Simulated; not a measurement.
Input

```yaml
crystal:
  lattice:
    - [-1.6131243758, 1.6131243758, 1.6131243758]
    - [1.6131243758, -1.6131243758, 1.6131243758]
    - [1.6131243758, 1.6131243758, -1.6131243758]
  atoms:
    - { symbol: W, position: [0.0, 0.0, 0.0] }
hamiltonian:
  xc: pbe
  pseudopotentials:
    kind: paw
    paw:
      W: "pseudopotentials/W.paw"
basis:
  ecutwfc: 420
  fft_grid_basis: typed
kpoints:
  mp_grid: { grid: [23, 23, 23], shift: [0, 0, 0] }
magnetization:
  spin_polarized: false
scf:
  occupations: { method: fermi_dirac, width: 0.1 }
output:
  stress: true
```

and its output:

```
Engine: dft, x86_64-unknown-linux-gnu
Pseudopotentials: kind: paw
Pseudopotential: W, paw, valence charge 14, recommended cutoff 420 eV (normal) 
Functional definition: PBE
  parameter kappa = 0.804
  parameter beta = 0.06672455060314922
  exchange = pbe_x(kappa = kappa, mu = beta*pi^2/3)
  correlation = pbe_c(beta = beta)
Crystal: 1 atoms, lattice volume = 16.790 Å³
Basis set: ecut = 420 eV, 321 PW (Γ)
Bands: 11, of which v1, the nominal top of the filled ones, is band 7 counted from 1 (6 counted from 0)
Symmetry: 48 space group operations
Space group: Im-3m (ITA 229), of the structure as read, at distance tolerance 2.6e-5 Å
k-points: 364 of 12167
Non-local potential: W, projectors of the file, l = 0: 3, l = 1: 2, l = 2: 2, l = 3: 1
PAW form: soft (Blöchl's): semilocal exchange-correlation on the pseudo side does not see the compensation charge
PAW one-centre angular grid: W, 590 points (default); XC on 64 Gauss nodes
Initial density: superposition of atomic densities (neutral atoms: chi_scale 0, normalization atom), corrected by the library's trained network
Initial wavefunctions: pseudopotential atomic-orbital guess
Functional: x = pbe(κ = 0.804, μ = 0.2195149727645171), c = pbe(β = 0.06672455060314922)
SCF iter   1: F=—  HF=-10384.808449 eV  |F-HF|=—  |Δ(HF+E_count)|=         —  Δρ=1.47e-3  dr2=1.22e-4  ethr=1.77e-3  ⟨swp⟩=5.0  Hψ=21084  notcnv=0
SCF iter   2: F=—  HF=-10384.808308 eV  |F-HF|=—  |Δ(HF+E_count)|=   1.42e-4  Δρ=7.64e-4  dr2=2.95e-5  ethr=8.70e-7  ⟨swp⟩=2.2  Hψ=9140  notcnv=0
SCF iter   3: F=—  HF=-10384.808343 eV  |F-HF|=—  |Δ(HF+E_count)|=   3.52e-5  Δρ=1.55e-4  dr2=2.95e-6  ethr=2.11e-7  ⟨swp⟩=2.0  Hψ=6192  notcnv=0
SCF iter   4: F=—  HF=-10384.808342 eV  |F-HF|=—  |Δ(HF+E_count)|=   1.28e-6  Δρ=3.89e-5  dr2=2.57e-7  ethr=2.11e-8  ⟨swp⟩=2.0  Hψ=6262  notcnv=0
iter 5 did not close the SCF: its close was put off for the readings that it lacked (scf_convergence_deferred on its scf_iter line)
SCF iter   5: F=-10384.808341 eV  HF=-10384.808341 eV  |F-HF|=7.60e-10  |Δ(HF+E_count)|=   9.47e-8  Δρ=1.03e-5  dr2=5.15e-9  ethr=1.83e-9  ⟨swp⟩=2.0  Hψ=5926  notcnv=0
SCF iter   6: F=-10384.808341 eV  HF=-10384.808341 eV  |F-HF|=1.65e-9  |Δ(HF+E_count)|=  5.35e-10  Δρ=5.93e-6  dr2=2.41e-9  ethr=3.68e-11  ⟨swp⟩=2.0  Hψ=11897  notcnv=0
SCF 1 converged in 6 iterations: F = -10384.808341 eV  dr2 = 2.41e-9
SCF converged after 6 iterations
Free energy (F): -10384.808341 eV
Harris-Foulkes:  -10384.808341 eV  (|F-HF|=1.65e-9)
Internal energy: -10384.793775 eV  (E = F + TS)
E sigma→0 (E₀):  -10384.801058 eV
Entropy (-TS):   -0.014566 eV (-14.566 meV/atom)
Fermi energy:    21.170979 eV
--- Per-component energies (eV) ---
  E_band       = -100.916091
  E_kinetic    = 447.551817
  E_local      = -638.409627  (includes V_loc(G=0)·N_el)
  E_nonlocal   = 0.114870
  E_hartree    = 226.121676
  E_xc         = -266.143091
  E_vxc        = -237.731851  (∫ρ·V_xc dr)
  E_paw        = -8562.224079  (= ΣΔE_a)
  E_vpaw       = -124.685672  (= ΣTr[D̂ρ^β])
  E_aug_tail   = -0.000059  (compensation charges beyond the density's cutoff)
  E_ewald      = -1591.805283
  E_smearing   = -0.014566  (= −TS)
  E_closure    = 0.000000  (closes the sum)
  Σ components = -10384.808341   (vs F -10384.808341, Δ=0.00e0)
--- Stress (GPa, compression-positive) ---
      -11.118314      -0.000000      -0.000000
       -0.000000     -11.118314      -0.000000
       -0.000000       0.000000     -11.118314
  P = ⅓ Tr σ = -11.1183 GPa (-111.183 kbar)
```

Cost: the PBE equation of state behind this took 5 s of wall time on one thread (processor not recorded). The program was a development build.
